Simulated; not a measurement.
## C started midway between two neighbours in cubic perovskite BaZrO3, 41 atoms, charge 0

All numbers come from an electronic-structure code (PAW, plane waves, no spin–orbit coupling) at the single k point (¼, ¼, ¼) without its symmetry partners. The atoms were relaxed with PBEsol in a fixed cell; other functionals are single points on those atoms unless said otherwise. The valence top and gap of the host come from its small cell on a dense mesh, with the band extrema sought between the mesh points, lined up by the mean potential, PBEsol gap 3.17 eV, HSE06 gap 4.74 eV, r²SCAN gap 3.78 eV.

Cell: a = 8.362 Å, b = 8.362 Å, c = 8.362 Å, α = 90.00°, β = 90.00°, γ = 90.00°.

Nearest atoms after relaxation, from the placed atom (for vacancies from the middle of the vacant sites): O at 1.28 Å, Zr at 2.26 Å, Zr at 2.27 Å, Ba at 2.69 Å, Ba at 2.69 Å, O at 2.83 Å, O at 2.84 Å, O at 2.86 Å.

Chemical potentials μ are those of reference phases of the elements at zero temperature by the same functional (the usual solids, diamond for C, grey Sn, and the molecules H2, N2, O2, F2, Cl2, Br2 and S8).

| functional | E(defect) − E(host) − Σ nμ + q·E_VBM (eV) | monopole (eV) | alignment (eV) | formation energy at E_F = VBM (eV) | moment (μB) | wall time, shared host |
| --- | --- | --- | --- | --- | --- | --- |
| PBEsol | 5.48 | 0.00 | 0.00 | 5.48 | 0 (no spin) | 23 s on NVIDIA GB300 (relaxation) |
| HSE06 | 5.93 | 0.00 | 0.00 | 5.93 | 0 (no spin) | 17 s on NVIDIA GB300 |
| r²SCAN | 5.91 | 0.00 | 0.00 | 5.91 | 0 (no spin) | 3.8 s on NVIDIA GB300 |

HSE06 one-electron levels near the gap (the ten most localised at most), from the host's valence top:

```csv
level (eV),spin,filling,atoms sharing it,element of the atom with most weight
-0.29,both,2.00,14.0,spread
-0.24,both,2.00,13.6,spread
-0.16,both,2.00,19.2,spread
-0.10,both,2.00,17.1,spread
0.09,both,2.00,7.1,O
1.83,both,2.00,4.6,C
3.85,both,0.00,3.4,C
```

r²SCAN one-electron levels near the gap (the ten most localised at most), from the host's valence top:

| level (eV) | spin | filling | atoms sharing it | element of the atom with most weight |
| --- | --- | --- | --- | --- |
| -0.29 | both | 2.00 | 15.9 | spread |
| -0.26 | both | 2.00 | 17.4 | spread |
| -0.21 | both | 2.00 | 13.2 | spread |
| -0.14 | both | 2.00 | 19.2 | spread |
| -0.09 | both | 2.00 | 17.1 | spread |
| 0.14 | both | 2.00 | 6.7 | O |
| 1.72 | both | 2.00 | 4.9 | C |
| 2.66 | both | 0.00 | 3.2 | C |

All elements are taken at their own reference at once; growth conditions shift these energies, within the limits that competing phases set.

The ideal cubic host may itself distort, and that gain is in these energies.

One k point and a cell of this size can leave errors of several tenths of an eV in such numbers.
